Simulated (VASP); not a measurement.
# GaN: convergence, cohesive energy

GaN, P6_3mc (no. 186), 4 atoms in the cell. R2SCAN; PAW potentials Ga_d, N (PBE set). VASP 6.6.1.

Wanted: cohesive energy within 0.01 eV/atom.

Box of the free atom (Å): 12; Starting geometry: cell relaxed first with the same functional; k-point spacing (1/Å): 0.3.

## Cutoff ENCUT (eV)

| Cutoff ENCUT (eV) | Cohesive energy (eV/atom) |
|---|---|
| 400 | 4.443 |
| 460 | 4.438 |
| 525 | 4.435 |
| 725 (reference) | 4.434 |

## Question

The rows run from the loosest to the tightest. For each series: choose the loosest value from which every tighter one stays within half of the tolerance.

## Answer

- Cutoff ENCUT (eV): 460

## All choices together

| Input | Cohesive energy (eV/atom) |
|---|---|
| program defaults with spin kept, a smaller box and a coarser mesh (naive) | 4.561 |
| chosen settings | 4.438 |
| reference settings throughout | 4.434 |

The chosen settings stay within the tolerance of the reference run, but the reference itself isn't shown to be converged in: box of the atom (Å), SIGMA of the atom, k spacing (1/Å), SIGMA of the crystal.

## The input

INCAR.step1:
```
ALGO = All ; EDIFF = 1E-6
ENCUT = 460 ; ISEARCH = 1
ISMEAR = 0 ; ISPIN = 2
ISYM = 0 ; LASPH = True
LCHARG = False ; LMAXMIX = 4
LMIXTAU = True ; LREAL = False
LWAVE = False ; MAGMOM = 1
METAGGA = R2SCAN ; NBANDS = 12
NELM = 300 ; PREC = Accurate
SIGMA = 0.002
```

INCAR.step2, as INCAR.step1 but for:
```
- MAGMOM = 1
- NBANDS = 12
+ MAGMOM = 3
+ NBANDS = 8
```

INCAR.step3:
```
ALGO = Normal ; EDIFF = 1E-6
ENCUT = 460 ; ISMEAR = 0
KPAR = 4 ; LASPH = True
LCHARG = False ; LMIXTAU = True
LREAL = False ; LWAVE = False
METAGGA = R2SCAN ; NELM = 120
PREC = Accurate ; SIGMA = 0.05
```

KPOINTS.step1:
```
Automatic mesh
0
Gamma
  1 1 1
  0 0 0
```

KPOINTS.step3:
```
Automatic mesh
0
Gamma
  8 8 5
  0 0 0
```

POSCAR.step1:
```
Ga
1.0
   12.0000000000      0.0000000000      0.0000000000
    0.0000000000     12.4000000000      0.0000000000
    0.0000000000      0.0000000000     12.8000000000
Ga
1
Direct
    0.5000000000      0.5000000000      0.5000000000
```

POSCAR.step2:
```
N
1.0
   12.0000000000      0.0000000000      0.0000000000
    0.0000000000     12.4000000000      0.0000000000
    0.0000000000      0.0000000000     12.8000000000
N
1
Direct
    0.5000000000      0.5000000000      0.5000000000
```

POSCAR.step3:
```
GaN
1.0
    3.1884345009      0.0000000000      0.0000000000
   -1.5942172504      2.7612652760      0.0000000000
    0.0000000000      0.0000000000      5.1952379505
Ga N
2 2
Direct
    0.6666666667      0.3333333333      0.5000000000
    0.3333333333      0.6666666667      0.0000000000
    0.6666666667      0.3333333333      0.8767465371
    0.3333333333      0.6666666667      0.3767465371
```

Commands (each step's output is kept before the next begins):
```
cat potpaw_PBE.64/Ga_d/POTCAR > POTCAR
cp INCAR.step1 INCAR
cp KPOINTS.step1 KPOINTS
cp POSCAR.step1 POSCAR
mpirun -np 4 vasp_gam > vasp.out
cat potpaw_PBE.64/N/POTCAR > POTCAR
rm WAVECAR CHG
cp INCAR.step2 INCAR
cp POSCAR.step2 POSCAR
mpirun -np 4 vasp_gam > vasp.out
cat potpaw_PBE.64/Ga_d/POTCAR potpaw_PBE.64/N/POTCAR > POTCAR
rm WAVECAR CHG
cp INCAR.step3 INCAR
cp KPOINTS.step3 KPOINTS
cp POSCAR.step3 POSCAR
mpirun -np 4 vasp_std > vasp.out
```

The chosen input took VASP 6.6.1 830 s on 4 cores (AMD EPYC 7R43 (Zen 3)), a shared host.

## An input that fails: free atom without spin

It runs to its end, but against the unchanged starting input it is off by 2.404 eV/atom in the cohesive energy.

Changes against the starting input:
```
(step 1)
- ISPIN = 2
- MAGMOM = 1
(step 2)
- ISPIN = 2
- MAGMOM = 3
```
